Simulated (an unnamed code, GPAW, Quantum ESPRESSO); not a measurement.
**Photoemission of NH2 on a SiC sheet in every 8 sites**

Wanted: the XPS lines and the band structure of NH2 on a SiC sheet in every 8 sites.

Method: DFT, PBE, plane-wave PAW, default files, scalar-relativistic, in the first sound run; inputs show where later runs differ, in the unnamed code, Quantum ESPRESSO 7.5 and GPAW 26.7.0.

## 1. The starting structure

The cell holds 2 atoms: 1 Si and 1 C. Its edges and angles: a = 3.095 Å, b = 3.095 Å, c = 16.000 Å, α = 90.0°, β = 90.0°, γ = 120.0°. It derives from SiC. Vacuum lies along c.

## 2. The plain sheet

The plain sheet, as typed and not relaxed, is the reference.

Contents of input.yaml:

```yaml
crystal:
  lattice:
    - [3.095, 0.0, 0.0]
    - [-1.5475, 2.6803486247, 0.0]
    - [0.0, 0.0, 16.0]
  atoms:
    - { symbol: Si, position: [0.3333333333, 0.6666666667, 0.5] }
    - { symbol: C, position: [0.6666666667, 0.3333333333, 0.5] }
kpoints:
  mp_grid: { grid: [24, 24, 1] }
  band_path:
    path:
      - [0.3333333333333, 0.3333333333333, 0.0]
      - [0.0, 0.0, 0.0]
      - [0.5, 0.0, 0.0]
      - [0.3333333333333, 0.3333333333333, 0.0]
    npoints: 20
scf:
  occupations: { method: fermi_dirac, width: 0.03 }
  n_extra_bands: 8
hamiltonian:
  xc: pbe
  pseudopotentials: { kind: paw }
output:
  forces: true
  write_potential: true
  volumetric_format: []
  efg: { contact_densities: true }
  dos:
    projected: true
    de: 0.05
    e_range: [-30, 12]
    method: { smearing: { sigma: 0.1, scheme: gaussian } }
  fatbands: true
```

The run is started by

```bash
$ dft run input.yaml --threads 8 --pin off --max-ram 22528MiB --backend cpu --events-out ev --progress --plain --runs-dir out
```

Numbers of over 12 decimals in the logs are rounded to 6 here.

The program printed:

```text
scf.n_extra_bands = 8 over 4 filled bands (N_el = 8.0): the run solves 12 bands
Engine: dft, aarch64-unknown-linux-gnu
Pseudopotentials: kind: paw
Pseudopotential: Si, paw, valence charge 4, recommended cutoff 420 eV (normal), Si.paw
Pseudopotential: C, paw, valence charge 4, recommended cutoff 420 eV (normal), C.paw
Functional definition: PBE
  parameter kappa = 0.804
  parameter beta = 0.066725
  exchange = pbe_x(kappa = kappa, mu = beta*pi^2/3)
  correlation = pbe_c(beta = beta)
Crystal: 2 atoms, lattice volume = 132.731 Å³
Basis set: ecut = 420 eV, 2573 PW (Γ), exchange–correlation on 48×48×216 points (8 copies of the dense FFT grid, shifted against one another)
Bands: 12, of which v1, the nominal top of the filled ones, is band 4 counted from 1 (3 counted from 0)
Symmetry: 12 space group operations
Space group: P-6m2 (ITA 187), of the structure as read, at distance tolerance 5.1e-5 Å
k-points: 61 of 576 (time reversal used)
Non-local potential: Si, projectors of the file, l = 0: 2, l = 1: 2, l = 2: 2
Non-local potential: C, projectors of the file, l = 0: 2, l = 1: 2, l = 2: 1
PAW form: soft (Blöchl's): semilocal exchange-correlation on the pseudo side does not see the compensation charge
PAW one-centre angular grid: Si, 110 points (default); XC on 64 Gauss nodes
PAW one-centre angular grid: C, 110 points (default); XC on 64 Gauss nodes
Initial density: superposition of atomic densities (neutral atoms: chi_scale 0, normalization atom), corrected by the library's trained network
Initial wavefunctions: pseudopotential atomic-orbital guess
Functional: x = pbe(κ = 0.804, μ = 0.219515), c = pbe(β = 0.066725)
SCF iter   1: F=—  HF=-886.151442 eV  |F-HF|=—  |Δ(HF+E_count)|=         —  Δρ=1.35e-3  dr2=2.53e-3  ethr=1.77e-3  ⟨swp⟩=7.2  Hψ=6062  notcnv=0  defer=5
preconditioner: auto → none  [insulator: Δε(μ)=2.543 eV  Ē_g=13.105 eV  σ=0.030 eV  W_gap=1.00  n_scr=8 (ndim 8)  ℏωp=9.1 eV  f_vac=0.705  D(μ)=0.00/eV (n_scr^D=0)  ε∞_Penn≈1.5]
SCF iter   2: F=—  HF=-886.152645 eV  |F-HF|=—  |Δ(HF+E_count)|=   1.20e-3  Δρ=6.44e-4  dr2=6.24e-4  ethr=3.16e-5  ⟨swp⟩=2.9  Hψ=1762  notcnv=0  defer=156
SCF iter   3: F=—  HF=-886.153070 eV  |F-HF|=—  |Δ(HF+E_count)|=   4.26e-4  Δρ=4.30e-4  dr2=2.58e-4  ethr=7.80e-6  ⟨swp⟩=2.2  Hψ=1142  notcnv=0  defer=156
SCF iter   4: F=—  HF=-886.153084 eV  |F-HF|=—  |Δ(HF+E_count)|=   1.35e-5  Δρ=9.80e-5  dr2=9.90e-6  ethr=3.23e-6  ⟨swp⟩=2.8  Hψ=1061  notcnv=0  defer=156
SCF iter   5: F=—  HF=-886.153139 eV  |F-HF|=—  |Δ(HF+E_count)|=   5.46e-5  Δρ=2.35e-5  dr2=7.59e-7  ethr=1.24e-7  ⟨swp⟩=2.1  Hψ=1146  notcnv=0  defer=158
SCF iter   6: F=-886.153139 eV  HF=-886.153139 eV  |F-HF|=4.59e-9  |Δ(HF+E_count)|=   8.42e-7  Δρ=4.05e-6  dr2=2.66e-8  ethr=1.25e-9  ⟨swp⟩=16.7  Hψ=6242  notcnv=0
SCF 1 converged in 6 iterations: F = -886.153139 eV  dr2 = 2.66e-8
  greatest PAW one-centre occupation: 0.652 electrons in one spin orbital (limit 2), on the C atom at site 1 (counted from 0), in its partial waves of l = 0
NSCF: frozen V_eff on 61 k-points
SCF converged after 6 iterations
Free energy (F): -886.153139 eV
Harris-Foulkes:  -886.153139 eV  (|F-HF|=4.59e-9)
Internal energy: -886.153139 eV  (E = F + TS)
E sigma→0 (E₀):  -886.153139 eV
Fermi energy:    -1.498223 eV
--- Per-component energies (eV) ---
  E_band       = -66.887063
  E_kinetic    = 131.496212
  E_local      = -1578.680412  (includes V_loc(G=0)·N_el)
  E_nonlocal   = 52.704090
  E_hartree    = 721.575340
  E_xc         = -103.430747
  E_vxc        = -106.425080  (∫ρ·V_xc dr)
  E_paw        = -612.038760  (= ΣΔE_a)
  E_vpaw       = -9.130003  (= ΣTr[D̂ρ^β])
  E_aug_tail   = 0.000014  (compensation charges beyond the density's cutoff)
  E_ewald      = 502.221123
  E_smearing   = -0.000000  (= −TS)
  E_closure    = 0.000000  (closes the sum)
  Σ components = -886.153139   (vs F -886.153139, Δ=0.00e0)
--- Forces (eV/Å), atoms counted from 1 ---
  atom   1  Si    -0.00000000    -0.00000000     0.00000000
  atom   2  C      0.00000000     0.00000000     0.00000000
  max |Σ_I F_I| component: 7.40e-17 eV/Å
--- PAW observables at the nuclei: V_zz in 10²¹ V/m², potentials from the cell's mean, atoms counted from 1 ---
  atom   1  Si V_zz =   +10.758569   η = 0.0000   by run symmetry: allowed
            electrostatic potential = -1348.807422 V   contact ρ = 12808.752899 e/Å³
  atom   2  C  V_zz =    +0.620353   η = 0.0000   by run symmetry: allowed
            electrostatic potential = -405.171404 V   contact ρ = 867.256602 e/Å³
--- Band table (eV; the first three rows and the last of 61) ---
  k-point 0: bands = [-16.4439, -6.5171, -4.0835, -4.0835, 0.3116, 2.0223, 2.3614, 3.5537, ... 4 higher]
  k-point 1: bands = [-16.4153, -6.4871, -4.2159, -4.1188, 0.3624, 2.0546, 2.4021, 3.6040, ... 4 higher]
  k-point 2: bands = [-16.3297, -6.3974, -4.5850, -4.2193, 0.5013, 2.1501, 2.5186, 3.7132, ... 4 higher]
  k-point 60: bands = [-12.8999, -10.0192, -8.4088, -2.7524, -0.1887, 4.1635, 4.4790, 6.0594, ... 4 higher]
```

Elapsed: 3.2 s, on 8 threads of Arm Neoverse V1, shared host; peak memory 0.59 GiB.

This step gave:

* free energy: -886.1531 eV
* Fermi energy: -1.498 eV
* symmetry operations: 12
* gap on the k-mesh: 2.547 eV
* zero of energy: valence-band maximum
* share of occupied states in no projected shell: 0.012 of the occupied states in the window
* gap on the path: 2.547 eV
* least direct gap on the path: 2.564 eV
* valence top on path: 0 eV
* ionisation potential, upper face: 5.030 eV
* upper vacuum level less the lowest empty level (Kohn–Sham affinity): 2.482 eV
* ionisation potential, lower face: 5.030 eV

The electronic bands at the labelled points (eV, zero at the valence-band maximum; v1 is the highest filled band, c1 the lowest empty one):

| point | v4 | v3 | v2 | v1 | c1 | c2 | c3 |
| --- | --- | --- | --- | --- | --- | --- | --- |
| K | -10.15 | -7.27 | -5.66 | 0.00 | 2.56 | 6.92 | 7.23 |
| halfway | -12.37 | -4.86 | -3.05 | -2.38 | 4.76 | 5.24 | 6.46 |
| Γ | -13.69 | -3.77 | -1.33 | -1.33 | 3.06 | 4.78 | 5.11 |
| halfway | -12.69 | -4.51 | -2.71 | -2.20 | 4.14 | 5.45 | 5.67 |
| M | -10.74 | -7.88 | -2.86 | -0.70 | 2.55 | 3.85 | 8.01 |
| halfway | -10.51 | -7.62 | -4.27 | -0.43 | 2.63 | 5.60 | 8.18 |
| K | -10.15 | -7.27 | -5.66 | 0.00 | 2.56 | 6.92 | 7.23 |

Of the projections kept (Si1, C2, not projected), the largest for each band there; the rest of the weight can lie on other orbitals:

| point | v4 | v3 | v2 | v1 | c1 | c2 | c3 |
| --- | --- | --- | --- | --- | --- | --- | --- |
| K | C2 0.60 | C2 0.52 | C2 0.57 | C2 0.96 | Si1 1.00 | not projected 1.00 | Si1 0.36 |
| Γ | Si1 0.49 | C2 0.49 | C2 0.85 | C2 0.85 | not projected 0.62 | not projected 0.81 | not projected 0.90 |
| M | C2 0.58 | C2 0.55 | C2 0.68 | C2 0.80 | Si1 0.79 | Si1 0.53 | not projected 0.76 |
| K | C2 0.60 | C2 0.52 | C2 0.57 | C2 0.96 | Si1 1.00 | not projected 1.00 | Si1 0.36 |

The electronic bands as a text plot (rows in eV, shown from -8.0 to 5.1 only):

```
    4.8 |          ++      +++++++++++      +           ++
    4.3 |        ++  +++                 ++++++++      +
    3.7 |       +       +++           +++       +++++++
    3.2 |    +++           +++++++++++           ++
    2.7 |++++                                      ++++++++++++++
    2.1 |
    1.6 |
    1.0 |
    0.5 |
   -0.1 |***                                                *****
   -0.6 |   ****                                   *********
   -1.2 |       *             ******             **
   -1.7 |        **      ******   *******      **
   -2.3 |          **  **  **       **   ******
   -2.8 |           *******           *  **    ********
   -3.4 |          *    *****       *****              **
   -3.9 |        **    *     *******     *               **
   -4.4 |     ***    **                   *                **
   -5.0 |   **      *                      *                 *
   -5.5 |***      **                        *                 ***
   -6.1 |        *                           ***
   -6.6 |     ***                               *
   -7.2 |*****                                   **          ****
   -7.7 |                                          **********
         K                      Γ                    M          K
```

Maxima picked by a test of local sharpness, so broad peaks and shoulders can be missing; peaks within 0.45 eV of a curve's cut are left out. Valence peaks, by row:

| photon energy (eV) | binding energy (eV) | height (% of the maximum within 13 eV) | main shell | its share (%) |
| --- | --- | --- | --- | --- |
| 21.2 | 10.75 | 12.36 | C 2s | 66.91 |
| 21.2 | 7.296 | 41.99 | C 2p | 93.77 |
| 21.2 | 2.796 | 100 | C 2p | 97.06 |
| 21.2 | 0.7458 | 70.55 | C 2p | 98.66 |
| 100 | 10.8 | 88.54 | C 2s | 74.29 |
| 100 | 7.246 | 55.66 | C 2p | 47.25 |
| 100 | 2.846 | 100 | C 2p | 64.85 |
| 100 | 0.7458 | 58.5 | C 2p | 79.74 |
| 1487 | 10.85 | 100 | C 2s | 64.05 |
| 1487 | 7.296 | 78.32 | Si 3s | 84.92 |
| 1487 | 3.196 | 35.35 | Si 3p | 49.12 |
| 5415 | 12.85 | 85.55 | Si 3s | 67.9 |
| 5415 | 10.9 | 90.75 | C 2s | 53.45 |
| 5415 | 7.296 | 100 | Si 3s | 93.14 |
| 5415 | 3.796 | 27.43 | Si 3s | 67.69 |
| 9252 | 12.9 | 81.85 | Si 3s | 72.52 |
| 9252 | 10.95 | 82.4 | Si 3s | 49.12 |
| 9252 | 7.296 | 100 | Si 3s | 94.67 |

From the valence-band maximum. Table of planar mean, electrostatic potential by z:

| z (Å) | planar mean, electrostatic potential (eV) |
| --- | --- |
| 0.0 | 5.03 |
| 0.5 | 5.03 |
| 1.0 | 5.03 |
| 1.5 | 5.03 |
| 2.0 | 5.03 |
| 2.5 | 5.03 |
| 3.0 | 5.03 |
| 3.5 | 5.03 |
| 4.0 | 5.03 |
| 4.5 | 5.03 |
| 5.0 | 5.02 |
| 5.5 | 4.99 |
| 6.0 | 4.84 |
| 6.5 | 4.20 |
| 7.0 | 1.47 |
| 7.5 | -9.30 |
| 8.0 | -20.8 |
| 8.5 | -9.30 |
| 9.0 | 1.47 |
| 9.5 | 4.20 |
| 10.0 | 4.84 |
| 10.5 | 4.99 |
| 11.0 | 5.02 |
| 11.5 | 5.03 |
| 12.0 | 5.03 |
| 12.5 | 5.03 |
| 13.0 | 5.03 |
| 13.5 | 5.03 |
| 14.0 | 5.03 |
| 14.5 | 5.03 |
| 15.0 | 5.03 |
| 15.5 | 5.03 |

The spectra weight each projected shell by its atomic cross section (Dirac–Hartree–Slater) and angular factor, for unpolarised light with the analyser at 90° from the beam. Broadening, on top of any smearing of the DOS itself: a Gaussian of 0.3 eV and a Lorentzian of 0.2 eV plus 0.03 times the binding energy (full widths), Fermi edge at 300 K. Each atom is damped by exp[−depth/(λ cos θ)], θ = 0° from the normal, λ from the universal curve. Curves are cut 10 eV under the photon energy, above any shell that the free atom's threshold puts out of reach, or at the lower edge of the window: 11.2 eV at 21.2 eV, 15.4 eV at 100 eV, 15.4 eV at 1486.7 eV, 15.4 eV at 5414.7 eV and 15.4 eV at 9251.7 eV. Dipole terms alone, which is rough above 3 keV; no background, satellites or final-state effects.

Share of each shell in the spectrum's area (%), by photon energy:

| shell | 21.2 eV | 100 eV | 1486.7 eV | 5414.7 eV | 9251.7 eV |
| --- | --- | --- | --- | --- | --- |
| Si 3s | 0.7 | 10.0 | 47.4 | 66.7 | 71.9 |
| Si 3p | 2.0 | 18.8 | 14.2 | 5.4 | 3.4 |
| C 2s | 3.5 | 30.5 | 35.6 | 27.4 | 24.4 |
| C 2p | 93.7 | 40.7 | 2.7 | 0.5 | 0.3 |

Cross sections used, in Mb an electron:

| shell | 21.2 eV | 100 eV | 1486.7 eV | 5414.7 eV | 9251.7 eV |
| --- | --- | --- | --- | --- | --- |
| Si 3s | 0.13 | 0.076 | 5.3e-4 | 2.1e-5 | 4.8e-6 |
| Si 3p | 0.15 | 0.070 | 8.8e-5 | 1.1e-6 | 1.4e-7 |
| C 2s | 0.58 | 0.18 | 3.1e-4 | 6.8e-6 | 1.3e-6 |
| C 2p | 2.7 | 0.079 | 9.8e-6 | 5.9e-8 | 6.5e-9 |

(Continued in part 2 of 9.)

[Logs are printed without paths, hosts, clocks, repeated set-up lines and the standing remarks that a program may print on its own settings, such as how far it seeks lower states.]

[Hosts, paths, dates, database ids (printed as entryN), source tags and the programs' standing remarks are cut or masked in the printed files.]

[Maps of the electrostatic potential energy from the unnamed code leave out the sawtooth potential of an applied field or a dipole correction, so their vacuum need not be flat; work functions include it.]
